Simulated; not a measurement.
ZrSSe (Janus 2H monolayer), relaxed with r2SCAN in a plane-wave code. In-plane lattice: a = 3.643 Å, b = 3.643 Å, γ = 120.0°; thickness between the outer nuclei 3.23 Å. Zr has 3 S at 2.58 Å and 3 Se at 2.72 Å; S has 3 Zr at 2.58 Å; Se has 3 Zr at 2.72 Å.

The axes x, y and z are those of this cell:
```yaml
crystal:
  lattice:
    - [3.64348, 0.00000, 0.00000]
    - [-1.82174, 3.15535, 0.00000]
    - [0.00000, 0.00000, 31.13415]
  atoms:
    - { symbol: Zr, position: [0.33333, 0.66667, 0.29157] }
    - { symbol: S, position: [0.66667, 0.33333, 0.33970] }
    - { symbol: Se, position: [0.66667, 0.33333, 0.23595] }
```
Periodic in the plane only; c spans the vacuum.

Unstrained: PBE gives an indirect gap of 0.885 eV, from Γ–K (0.36 of the way from Γ) to Γ–M (0.77 of the way from Γ); the least direct gap is 1.144 eV at Γ–K (0.60 of the way from Γ). The r2SCAN gap is indirect, 1.187 eV (Γ–K (0.36 of the way from Γ) to Γ–M (0.77 of the way from Γ)), below the direct gap of 1.432 eV at Γ–K (0.60 of the way from Γ). The HSE06 gap is indirect, 1.664 eV (Γ–K (0.36 of the way from Γ) to Γ–M (0.77 of the way from Γ)), below the direct gap of 1.996 eV at Γ–K (0.60 of the way from Γ). Meshes: PBE 12×12×1, r2SCAN 12×12×1, HSE06 6×6×1. Strains are changes of length per length, and xy shears are angles. After each strain the atoms were relaxed again with r2SCAN within the symmetry that the strain leaves, so tilts or polar shifts that break it weren't tested; points keep the names that they have in the unstrained zone. The calculation is spin-unpolarised, and the structure need not be a phase that has been made.

(1) Apply uniaxial +0.5 % along y, other directions held. How far does the gap move, against the unstrained cell?

(2) Apply in-plane biaxial -4.0 %. How far does the gap move, against the unstrained cell?

(3) Apply uniaxial +1.0 % along x, other directions held. How far does the gap move, against the unstrained cell?

(4) Estimate what xy shear, engineering strain (angle) -2.0 % does to the gap.

## Answers

(1) PBE: the gap goes from 0.885 to 0.872 eV (-0.013 eV). r2SCAN: the gap goes from 1.187 to 1.174 eV (-0.013 eV). The r2SCAN energy rises by 0.3 meV an atom.

(2) PBE: the gap goes from 0.885 to 0.746 eV (-0.139 eV); the edges go from Γ–K (0.36) → Γ–M (0.77) to Γ → Γ–M (0.75). r2SCAN: the gap goes from 1.187 to 1.052 eV (-0.135 eV); the edges go from Γ–K (0.36) → Γ–M (0.77) to Γ → Γ–M (0.75). HSE06: the gap goes from 1.664 to 1.417 eV (-0.247 eV); the edges go from Γ–K (0.36) → Γ–M (0.77) to Γ → Γ–M (0.75). The r2SCAN energy rises by 47.8 meV an atom.

(3) PBE: the gap goes from 0.885 to 0.872 eV (-0.013 eV); the edges go from Γ–K (0.36) → Γ–M (0.77) to Γ–K (0.36) → (0.385, 0.005, 0). r2SCAN: the gap goes from 1.187 to 1.173 eV (-0.014 eV); the edges go from Γ–K (0.36) → Γ–M (0.77) to Γ–K (0.36) → (0.385, 0.005, 0). The r2SCAN energy rises by 1.0 meV an atom.

(4) PBE: the gap goes from 0.885 to 0.842 eV (-0.043 eV); the edges go from Γ–K (0.36) → Γ–M (0.77) to Γ–K (0.36) → (0.391, -0.385, 0). r2SCAN: the gap goes from 1.187 to 1.141 eV (-0.046 eV); the edges go from Γ–K (0.36) → Γ–M (0.77) to Γ–K (0.36) → (0.391, -0.385, 0). The r2SCAN energy rises by 1.3 meV an atom.

The runs are scalar-relativistic, without spin-orbit coupling.

Where an edge lies off the special points, it is a point of the mesh or the k point where a search put PBE's edge or least direct gap, reused for the other functionals, whose own edges may lie a little apart.

Coordinates of k points refer to the reciprocal vectors of the primitive cell of the runs.

The meshes of the hybrids are coarse, so their gaps aren't converged to the digits shown.

Wall-clock times with 3 atoms in the input: PBE single point (5 runs), 12 to 36 s each; r2SCAN single point (5 runs), 25 to 80 s each; HSE06 single point (2 runs), 5 to 6.5 min each. They ran on 4 threads of Intel Xeon at 2.5 GHz (Skylake/Cascade Lake). Launch command: `dft run input.yaml --threads 4 --pin off --max-ram 5529MiB --backend cpu --events-out ev --progress --plain --runs-dir out`. Each time covers all that its run computed. The hosts were shared, so the times are rough. The program was a development build.
